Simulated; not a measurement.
This trial cell of Si₅P₂ was written down by chemical analogy (R-3m, No. 166). Its size is a guess.

```cif
data_structure
_symmetry_space_group_name_H-M 'R-3m:H'
_symmetry_Int_Tables_number 166
_cell_length_a 3.6000
_cell_length_b 3.6000
_cell_length_c 34.3500
_cell_angle_alpha 90.000
_cell_angle_beta 90.000
_cell_angle_gamma 120.000
_cell_volume 385.53
loop_
_atom_site_label
_atom_site_type_symbol
_atom_site_symmetry_multiplicity
_atom_site_Wyckoff_symbol
_atom_site_fract_x
_atom_site_fract_y
_atom_site_fract_z
_atom_site_occupancy
Si1 Si 6 c 0.00000 0.00000 0.23170 1
Si2 Si 6 c 0.33333 0.66667 0.13327 1
Si3 Si 3 a 0.00000 0.00000 0.00000 1
P1 P 6 c 0.00000 0.00000 0.29720 1
```

Method: DFT PBE, scalar-relativistic, plane waves, PAW. Cutoff 420 eV, Gaussian smearing, Γ-centred meshes. Cell and atoms relax first on a coarse mesh, the cell is then made exact in the group found at 0.06 to 0.08 Å, and last on a converged mesh; the steps can't lower the symmetry of their start. No spin polarisation.

A guess keeps its type if space group and coordination stay and the shape of the cell changes little (axis ratios within about 15 %, angles within 6°); the volume may change.

**Question.** Does it keep its structure type, or change into something else?

**Answer.** It keeps its type. The symmetry stays R-3m (No. 166). The volume per atom grows by 4.3 %, from 18.4 to 19.1 Å³. The shortest distance goes from 2.25 Å (Si–P) to 2.26 Å (Si–P). The ratio c/a of the conventional cell changes by a factor of 0.90. Counting neighbours within 15 % of an atom's shortest distance, the start has P 4, Si 4/6 and the end P 4, Si 4/6.

The zero of energy is the elements' standard structures at the same level; no fitted shifts are applied. The references include black phosphorus.

**Question.** At what energy does it end?

**Answer.** +0.01 eV/atom. The formation energy is too near zero to say whether this cell lies below the elements.

The last run used a 12×12×12 mesh for its 7-atom cell and Gaussian smearing of 0.10 eV. For metals, differences of a few meV/atom aren't resolved. The reference form of P is held partly by dispersion forces, which this level lacks. Symmetry constrained the relaxation, so the result can be a saddle point. Another cell of the same search, in P-3m1, lies 44 meV/atom lower, so this cell isn't the stable form at this level.

In counts of neighbours, a slash parts the counts of unlike sites.

Cost: 3 of the runs behind this (PBE cell relaxation; inputs of 7 to 14 atoms) took 40 s to 4.3 min of wall time each, on one thread of Intel Xeon at 2.5 GHz (Skylake/Cascade Lake). Launch command: `dft run input.yaml --threads 1 --pin off --max-ram 2560MiB --backend cpu --events-out ev --progress --plain --runs-dir out`. The hosts were shared, and the program was a development build.
